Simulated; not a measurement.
**Screening candidate structures of MgRe**

The calculation used DFT PBE, scalar-relativistic, plane waves, PAW. The screen uses 420 eV, coarse Γ-centred meshes (up to 0.6 Å⁻¹ on the start cell), Gaussian smearing of 0.2 eV, tolerances of 0.08 eV/Å and 0.8 GPa and 16 steps at most, with the symmetry of each start kept. No spin polarisation. Energies are free energies per atom, good to about 0.1 eV/atom between metallic cells, end volumes are rough, and groups of ends are read at 0.1 Å.

The candidates are structure types from databases with the species swapped and random cells on Wyckoff sites, with guessed sizes.

```
 #                made from                 sites  V start (Å³/atom)
 1        PrSb cell (Fm-3m)          Mg 4a; Re 4b               18.2
 2    random sites (P4/nmm)      Mg 2b, 2c; Re 4f               16.6
 3         ScS cell (Fm-3m)          Mg 4b; Re 4a               13.9
 4    random sites (I4/mmm)          Mg 2a; Re 2b               20.9
 5      random sites (R-3m)      Mg 6c; Re 3a, 3b               17.3
 6    random sites (P6/mmm)          Mg 1a; Re 1b               19.0
 7        SiOs cell (P2_13)          Mg 4a; Re 4a               15.2
 8    random sites (I4/mmm)          Mg 2b; Re 2a               17.7
 9     random sites (Pm-3m)          Mg 1b; Re 1a               16.9
10      random sites (P3m1)          Mg 1b; Re 1c               20.9
11        ZrSc cell (P-6m2)          Mg 1b; Re 1e               22.6
12     random sites (Fd-3m)          Mg 8a; Re 8b               19.0
13      random sites (Fmmm)  Mg 8f, 4a; Re 8d, 4b               19.5
14    random sites (P6/mmm)          Mg 1b; Re 1a               19.3
15    random sites (P6/mmm)          Mg 2d; Re 2e               19.9
16     random sites (Pm-3m)          Mg 1a; Re 1b               18.9
17  random sites (I4_1/amd)          Mg 4a; Re 4b               16.2
18        MgTe cell (F-43m)          Mg 4a; Re 4c               22.2
19        DyHo cell (P-6m2)          Mg 1a; Re 1d               21.5
20    random sites (P4/mmm)          Mg 1b; Re 1d               20.8
21       CdSe cell (P6_3mc)          Mg 2b; Re 2b               18.2
22      random sites (Pmmm)          Mg 1d; Re 1a               19.8
23         MnS cell (F-43m)          Mg 4a; Re 4d               20.4
```

Question: Which candidates end lowest after the short relaxation, and how do the others rank?

Answer: The lowest end has space group Fd-3m (No. 227) and 15.6 Å³/atom; candidates 12 and 17 both fall into it. The lowest start before relaxing, candidate 12, is one of them.

| # | E start (eV/atom) | E end (eV/atom) | end group | V end (Å³/atom) | finished | same end as |
| --- | --- | --- | --- | --- | --- | --- |
| 17 | 3.17 | 0.00 | Fd-3m | 15.6 | yes | - |
| 12 | 0.29 | 0.01 | Fd-3m | 15.6 | yes | 17 |
| 19 | 0.82 | 0.20 | P-6m2 | 16.1 | yes | - |
| 11 | 1.01 | 0.20 | P-6m2 | 16.1 | yes | 19 |
| 10 | 4.07 | 0.21 | P-6m2 | 16.1 | yes | 19 |
| 22 | 1.20 | 0.60 | Pmmm | 17.2 | yes | - |
| 13 | 2.22 | 0.70 | Fmmm | 21.2 | yes | - |
| 7 | 0.96 | 0.72 | P2_13 | 16.2 | yes | - |
| 6 | 1.73 | 0.74 | P6/mmm | 17.4 | yes | - |
| 14 | 1.93 | 0.74 | P6/mmm | 17.4 | yes | 6 |
| 5 | 3.07 | 0.78 | Pm-3m | 15.9 | yes | - |
| 16 | 1.01 | 0.84 | Pm-3m | 16.0 | yes | 5 |
| 9 | 0.86 | 0.84 | Pm-3m | 16.1 | yes | 5 |
| 15 | 1.51 | 1.18 | P6/mmm | 22.9 | yes | - |
| 20 | 1.46 | 1.22 | P4/mmm | 18.4 | yes | - |
| 2 | 3.72 | 1.24 | P4/mmm | 22.5 | yes | - |
| 8 | 1.80 | 1.65 | Fm-3m | 17.6 | yes | - |
| 3 | 2.04 | 1.65 | Fm-3m | 17.5 | yes | 8 |
| 4 | 2.53 | 1.67 | Fm-3m | 17.8 | yes | 8 |
| 1 | 1.68 | 1.67 | Fm-3m | 17.7 | yes | 8 |
| 21 | 3.67 | 2.26 | P6_3/mmc | 22.7 | yes | - |
| 23 | 3.38 | 3.09 | F-43m | 26.6 | yes | - |
| 18 | 3.22 | 3.09 | F-43m | 26.4 | yes | 23 |

Energies count from the lowest end; groups are read at 0.1 Å. Ends are matched loosely, so a merged end can be a slightly distorted copy, and ends listed apart can be strained forms of one structure.

Spin–orbit coupling, which can matter for Re, is left out. The runs shown took about 17 CPU minutes on Intel(R) Xeon(R) Processor @ 2.50GHz (Skylake/Cascade Lake), a shared host. Some candidate types were left out of the draw beforehand, so a known form may be missing.
